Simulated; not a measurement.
Theory: DFT PBE, scalar-relativistic, plane waves, PAW. All cells share a 420 eV cutoff and Γ-centred k meshes spaced at most about 0.3 Å⁻¹ (about 0.25 or finer for metals, 2π included). No spin polarisation.

Temperature and zero-point effects are left out.

Two forms of YAlC4N4 were relaxed alike.

1.

```
Y Al C N
1.0
     3.46914   -3.42784    0.00000
     3.46914    3.42784    0.00000
    -2.86223    0.00000    7.41026
Y Al C N
1 1 4 4
Direct
  0.63289 0.63289 0.56964
  0.95983 0.95983 0.99040
  0.81053 0.20930 0.18620
  0.15837 0.77966 0.80498
  0.77966 0.15837 0.80498
  0.20930 0.81053 0.18620
  0.75602 0.34113 0.31745
  0.19444 0.65695 0.66137
  0.65695 0.19444 0.66137
  0.34113 0.75602 0.31745
```

2.

```
Y Al C N
1.0
     6.24137    0.00000    0.00000
     0.00000    6.24137    0.00000
     0.00000    0.00000    6.24137
Y Al C N
1 1 4 4
Direct
  0.50000 0.50000 0.50000
  0.00000 0.00000 0.00000
  0.18147 0.18147 0.18147
  0.18147 0.81853 0.81853
  0.81853 0.18147 0.81853
  0.81853 0.81853 0.18147
  0.29105 0.29105 0.29105
  0.29105 0.70895 0.70895
  0.70895 0.29105 0.70895
  0.70895 0.70895 0.29105
```

Question: Which is lower in energy, and by how much?

Answer: Cell 1 is lower, by 79 meV/atom. Cell 1 has space group Cm (No. 8), 17.6 Å³/atom and a gap of 0.41 eV on its mesh; cell 2 has space group P-43m (No. 215), 24.3 Å³/atom and no gap. The shortest distance is 1.17 Å (C–N) in cell 1 and 1.18 Å (C–N) in cell 2. The denser one is the lower, and pressure would at first widen the difference. In cell 1, Y is surrounded by 4 N at 2.35–2.42 Å, 2 N at 2.64 Å, 2 C at 2.73 Å, 1 Al at 3.29 Å and 2 C at 3.29 Å; Al has 4 C at 1.98–2.00 Å, 4 N at 3.14–3.16 Å and 1 Y at 3.29 Å; around C on its first site lie 1 N at 1.17 Å and 1 Al at 2.00 Å; around N on its first site lie 1 C at 1.17 Å and 1 Y at 2.35 Å; 2 more sites not described. In cell 2, Y has 4 N at 2.26 Å; around Al lie 4 C at 1.96 Å; C has 1 N at 1.18 Å and 1 Al at 1.96 Å; around N lie 1 C at 1.18 Å and 1 Y at 2.26 Å. Origin: cell 1, invented, then shaken at random and relaxed again; cell 2, invented.

Kohn–Sham gaps at this level usually fall short of measured ones. Cells relaxed within their symmetry can be saddle points.
